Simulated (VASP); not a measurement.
Input of a VASP 6.6.1 run:

INCAR

```
PREC = Accurate ; ENCUT = 520
EDIFF = 1E-6 ; ISMEAR = 0
SIGMA = 0.1 ; LREAL = F
LASPH = T ; NELM = 100
ALGO = Fast ; ISIF = 2
LWAVE = F ; LCHARG = T
GGA = PE ; LELF = T
LVHAR = T ; NBANDS = 49
```

File KPOINTS:

```
regular mesh
0
Gamma
  6 6 6
```

The input POSCAR:

```
GeS2
1.0
   -4.6516014300      4.6516014300      4.6516014300
    4.6516014300     -4.6516014300      4.6516014300
    4.6516014300      4.6516014300     -4.6516014300
Ge S
3 6
Direct
    0.5000000000      0.0000000000      0.5000000000
    0.5000000000      0.5000000000      0.0000000000
    0.0000000000      0.5000000000      0.5000000000
    0.5000000000      0.7500000000      0.2500000000
    0.5000000000      0.2500000000      0.7500000000
    0.2500000000      0.7500000000      0.5000000000
    0.7500000000      0.2500000000      0.5000000000
    0.2500000000      0.5000000000      0.7500000000
    0.7500000000      0.5000000000      0.2500000000
```

Potentials or basis: VASP PAW PBE potentials, release 64 (Ge_d, S).

The run is started by

```sh
$ cat potpaw_PBE.64/Ge_d/POTCAR potpaw_PBE.64/S/POTCAR > POTCAR
$ mpirun -np 1 vasp_std > vasp.out
```

Problem. Estimate the pressure.

Solution. -0.1 GPa.

Problem. Estimate the band gap on the k mesh.

Solution. None (metal or under the smearing width).

The PBE single point behind this (9 atoms in its input) took 4.5 min on one MPI rank of Intel Xeon Platinum 8559C (Emerald Rapids). The host was shared, so the time is rough.
